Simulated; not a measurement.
The elements of this relaxed trial crystal are hidden behind letters.

```
lattice vectors (Å)
   4.2060    0.0000    0.0000
   0.0000    4.2060    0.0000
   0.0000    0.0000   11.8628
fractional positions
X 0.0000 0.0000 0.0000
X 0.5000 0.5000 0.2485
X 0.5000 0.5000 0.7515
Z 0.0000 0.0000 0.5000
Q 0.5000 0.0000 0.3724
Q 0.0000 0.5000 0.6276
Q 0.5000 0.0000 0.8757
Q 0.0000 0.5000 0.1243
```

Theory: DFT PBE, scalar-relativistic, plane waves, PAW. The final run on the 8-atom cell used 420 eV, a Γ-centred 8×8×4 mesh, 0.02 eV smearing and no spin polarisation.

* Space group: P-4m2 (No. 115)
* Conventional cell: a = 4.206 Å, c = 11.863 Å
* Volume per atom: 26.23 Å³
* Density: 5.27 g/cm³
* Formation energy: −0.531 eV/atom
* Gap on the 8×8×4 mesh of the 8-atom cell: 0.59 eV

Energies are uncorrected and count from the elements' standard states at the same level.

**Question.** X is a d-block element of period 5, Z is a d-block element of period 6 and Q is a p-block element of period 3. Which elements are they?

**Answer.** X = Cd, Z = Hg, Q = S, so the formula is Cd3HgS4. Density times volume gives a mean mass of 5.27 × 26.23/1.6605 = 83.2 u per atom, and this set has 83.3 u. Cd on a site of symmetry -4m2 has 4 S at 2.57 Å; Hg has 4 S at 2.59 Å; around S on its first site lie 2 Cd at 2.57 Å and 2 Hg at 2.59 Å; 2 more sites not described. Other sets within the hints have nearly the same mass, so mass alone doesn't settle it; this one was computed.

Spin–orbit coupling, which can matter for Hg, is left out. Kohn–Sham gaps at this level usually fall short of measured ones. The missing spin–orbit coupling can work the other way here. A later test with randomly moved atoms came back to the same energy, though modes that don't fit the test's cell weren't probed.

Wall-clock times with 8 atoms in the input, where recorded: PBE single point, 17 s; PBE cell relaxation (2 runs), 62 s to 6 min each. They ran on one thread of AMD EPYC (Zen 3). Launch command: `dft run input.yaml --threads 1 --pin off --max-ram 2560MiB --backend cpu --events-out ev --progress --plain --runs-dir out`. This isn't a like-for-like benchmark. The hosts were shared, so the times are rough. The program was a development build.
